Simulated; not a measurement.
**rocksalt-structured LuP**

Method: r²SCAN, scalar-relativistic; no spin polarisation; PAW, 500 eV, 10×10×10 k-mesh, Gaussian smearing of 0.05 eV; PAW files: the program's generated set soft_2.

```xyz
2
Lattice="0.0000 2.7600 2.7600 2.7600 0.0000 2.7600 2.7600 2.7600 0.0000" Properties=species:S:1:pos:R:3 pbc="T T T"
Lu    2.7600    2.7600    2.7600
P     0.0000    0.0000    0.0000
```

The cell was built from a prototype; rock salt is the usual structure of such lanthanide and actinide compounds.

Cell and atoms are those of this level's equilibrium.

The cell has space group Fm-3m (read at 0.01 Å). In it the stress is 0.00, 0.00, 0.00, 0.00, 0.00, 0.00 GPa and the largest force component 0.000 eV/Å. Each change below starts from this cell, without further relaxation. Stress is in GPa, positive in compression, in the order xx, yy, zz, yz, xz, xy; energies are counted from the cell above and are free energies with the smearing's entropy, which match forces and stress in a metal.

Question: What happens when atom 1 (Lu) is moved by 0.02 Å along x?

Answer: The energy changes by 1.1 meV per cell, and the force on it along the shift is -0.114 eV/Å (−F/u = 5.68 eV/Å²). Stress: 0.05, 0.00, 0.00, 0.00, 0.00, 0.00.
```
atom  Fx (eV/Å)     Fy     Fz
 Lu1     -0.114  0.000  0.000
  P2      0.114  0.000  0.000
```
In a harmonic crystal the energy would rise by −½F·u = ½ × 5.68 × 0.02² eV = 1.1 meV, which matches.

Question: What stress follows from an engineering strain of -2 % in zz, atoms carried along?

Answer: 0.61, 0.61, 5.02, 0.00, 0.00, 0.00 GPa; the energy changes by 12.6 meV per cell.
The change of the stress over the strain gives a clamped-atom stiffness of about 251 GPa for this component, a secant value that lies under the elastic constant in tension and over it in compression, by several per cent for each per cent of strain.
In a harmonic crystal the energy would rise by V(½Cε² − σ₀ε), with σ₀ the stress of the unstrained cell, = 13.2 meV, close to the run's value; the rest has the sign of the anharmonic part, which a secant stiffness overstates.

Question: All atoms and the cell are disturbed at random:
```
CELL_PARAMETERS angstrom
-0.01765 2.76504 2.71966
2.77276 -0.05176 2.75376
2.72480 2.75118 -0.00379
ATOMIC_POSITIONS crystal
Lu 0.48373 0.54867 0.48996
P 0.01627 0.95133 0.01004
```
Give the energy change, the stress and the forces.

Answer: 300.6 meV per cell; stress 5.93, 0.69, 5.38, 1.69, -2.14, 2.33 GPa. The gap on the mesh goes from zero (metallic) to 0.46 eV.
| atom | Fx (eV/Å) | Fy | Fz |
| --- | --- | --- | --- |
| Lu1 | -1.307 | 0.693 | -1.115 |
| P2 | 1.307 | -0.694 | 1.115 |

For elements this heavy, spin–orbit coupling would shift levels and gaps; it isn't included here.

Time and hardware: 4 timed runs behind this (r2SCAN single point; inputs of 2 atoms) needed 4.8 to 37 s of wall time each, on 2 threads of Arm Neoverse V2. Launch command: `dft run input.yaml --threads 2 --pin off --max-ram 2662MiB --backend cpu --events-out ev --progress --plain --runs-dir out`. The hosts were shared with other jobs. The program was a development build.
